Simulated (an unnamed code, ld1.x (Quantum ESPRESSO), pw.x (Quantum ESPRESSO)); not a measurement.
## Equation-of-state test of one PAW potential (carbon)

| Property | Result |
| --- | --- |
| Element | C |
| Generator | ld1.x (Quantum ESPRESSO) 7.5 |
| Type | PAW |
| Functional | PBEsol |
| Relativity | scalar-relativistic |
| Frozen core | [He] |
| Valence charge | 4 |
| Reference configuration | 2s2 2p2 |
| Partial waves | 2s (bound): rcut 1.10, rcutus 1.35 bohr; 2s channel at 0.65 Ry: rcut 1.10, rcutus 1.35 bohr; 2p (bound): rcut 1.55, rcutus 2.05 bohr; 2p channel at 0.05 Ry: rcut 1.55, rcutus 2.05 bohr |
| Local potential | all-electron potential smoothed inside 1.85 bohr (lloc = -1) |
| Core correction | none |
| Augmentation charge | BESSEL, radius 1.00 bohr |

Atomic tests: cutoffs needed: 15 Ry and 21 Ry (the cutoffs (Ry, on a coarse ladder) from which the occupation-weighted sum of valence levels, in a spherical-Bessel basis at the reference potential, stays within 10 and 1 mRy of its value at 400 Ry); ghost test: no extra level below or beside the all-electron valence levels (s, p, d, f tested) (spherical-Bessel basis up to 400 Ry, 20 bohr box); configuration tests: test run stopped at test 2 of 7 (negative rho).

Crystal test: diamond C in pw.x 7.5, no spin, 13³ k-points, Fermi–Dirac smearing 0.01 Ry, cutoffs 40/320 Ry. The reference is all-electron LAPW (unnamed code) with the same functional, mesh and smearing; V0 and B0 come from Birch–Murnaghan fits to the pressures at five volumes. Errors are pseudo minus all-electron; Δ is the rms difference of the E(V) curves that follow from these fits, minima aligned, over ±6 % about the mean V0. Mesh and smearing are coarse, so the numbers serve the comparison and aren't converged zero-temperature values; the lattice is a test structure that the element need not adopt.

All-electron: a0 = 3.554 Å (V0 = 5.61 Å³/atom), B0 = 450.3 GPa.

How far does the potential miss the all-electron equation of state?

mean pressure error (GPa): +23.44; a0 (Å): 3.609; a0 error (%): +1.55; B0 error (%): +1.3; Δ (meV/atom): 26.4. The largest radius (2.05 bohr) exceeds half the bond length (1.45 bohr), so the spheres overlap, which is one possible source of error among others. This is a poor potential for the solid. Atomic configuration tests: test run stopped at test 2 of 7 (negative rho).

| V (Å³/atom) | P all-electron (GPa) | P pseudo (GPa) |
| --- | --- | --- |
| 5.318 | 26.60 | 55.04 |
| 5.458 | 13.07 | 38.70 |
| 5.598 | 1.03 | 24.18 |
| 5.738 | -9.69 | 11.27 |
| 5.878 | -19.23 | -0.22 |

At the middle volume, how do free energy and pressure move when the wave cutoff is lowered (ecutrho held at 320 Ry)?

| cutoff (Ry) | shift of F (meV/atom) | shift of P (GPa) |
| --- | --- | --- |
| 18 | +24.0 | -2.85 |
| 24 | +6.6 | -0.41 |
| 32 | +1.6 | -0.25 |

The run at the middle volume (84 k-points, 9 iterations) took about 3.6 s on one core of a shared host (Neoverse-V2, 96 threads, 742 GiB, load 52).
